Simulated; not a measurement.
CdGe: from a trial structure to a relaxed crystal

All numbers below come from an electronic-structure code, DFT PBE, scalar-relativistic, plane waves, PAW. Cutoff 420 eV, Γ-centred k mesh, Gaussian smearing, no spin polarisation in the final step.

CdGe was placed on the MnP structure type (Pnma, No. 62), with Cd in place of Mn, Ge in place of P, at a guessed volume.

```
CELL_PARAMETERS angstrom
6.05238 0.00000 0.00000
0.00000 3.65099 0.00000
0.00000 0.00000 6.80720
ATOMIC_POSITIONS crystal
Cd 0.99500 0.75000 0.20000
Cd 0.00500 0.25000 0.80000
Cd 0.50500 0.25000 0.70000
Cd 0.49500 0.75000 0.30000
Ge 0.81000 0.75000 0.57000
Ge 0.19000 0.25000 0.43000
Ge 0.69000 0.25000 0.07000
Ge 0.31000 0.75000 0.93000
```

Steps on the 4×6×4 mesh (8 atoms). 12 of 13 steps are shown, and the free energy counts from the last. Trial steps that were taken back and renewals of the plane-wave basis can be among the rows.

| step | ΔF (meV/atom) | V (Å³/atom) | P (GPa) | largest force component (eV/Å) |
| --- | --- | --- | --- | --- |
| 1 | 276.4 | 18.80 | 16.63 | 0.673 |
| 2 | 102.0 | 21.47 | 3.74 | 0.353 |
| 3 | 44.3 | 22.15 | 0.84 | 0.275 |
| 4 | 34.0 | 22.37 | 1.26 | 0.480 |
| 5 | 22.1 | 22.49 | 0.14 | 0.150 |
| 6 | 14.0 | 22.77 | 0.25 | 0.259 |
| 8 | 9.4 | 22.84 | -0.20 | 0.010 |
| 9 | 2.9 | 22.84 | 0.38 | 0.010 |
| 10 | 1.9 | 23.12 | -0.23 | 0.071 |
| 11 | 0.6 | 23.07 | 0.07 | 0.019 |
| 12 | 0.1 | 23.15 | 0.10 | 0.019 |
| 13 | 0.0 | 23.15 | 0.09 | 0.019 |

Steps on the 8×10×6 mesh (8 atoms). 8 of 16 steps are shown, and the free energy counts from the last.

| step | ΔF (meV/atom) | V (Å³/atom) | P (GPa) | largest force component (eV/Å) |
| --- | --- | --- | --- | --- |
| 1 | 4.3 | 23.15 | 0.03 | 0.114 |
| 2 | 3.5 | 23.11 | -0.01 | 0.027 |
| 4 | 2.4 | 23.28 | -0.04 | 0.032 |
| 5 | 1.8 | 23.46 | -0.08 | 0.013 |
| 6 | 1.5 | 23.70 | 0.16 | 0.055 |
| 8 | 0.6 | 23.83 | -0.02 | 0.026 |
| 12 | 0.0 | 23.99 | 0.03 | 0.005 |
| 16 | 0.0 | 24.09 | 0.01 | 0.007 |

A final relaxation ran on a 8×10×6 mesh. The relaxed crystal, Pnma (No. 62):

```
Cd Ge
1.0
     5.51762    0.00000    0.00000
     0.00000    3.96341    0.00000
     0.00000    0.00000    8.81215
Cd Ge
4 4
Cartesian
  5.0937 2.9726 1.5576
  0.4239 0.9909 7.2546
  3.1827 0.9909 5.9637
  2.3349 2.9726 2.8485
  4.6981 2.9726 4.4017
  0.8195 0.9909 4.4105
  3.5783 0.9909 8.8077
  1.9393 2.9726 0.0044
```

| Property | Result |
| --- | --- |
| Volume per atom | 24.09 Å³ |
| Density | 6.38 g/cm³ |
| Energy over the elements | 0.17 eV/atom |
| Gap on the 8×10×6 mesh | 0 eV (a metal) |

Energies over the elements count from the elements' standard structures at the same level, with no empirical corrections.

The final run used a 8×10×6 mesh on its 8-atom cell and 0.10 eV smearing. For metals, differences of a few meV/atom aren't resolved.

A structure relaxed within its symmetry needn't be a true minimum.

Cost: 3 runs of about 34 core-minutes in all, on Arm Neoverse V2 (shared hosts).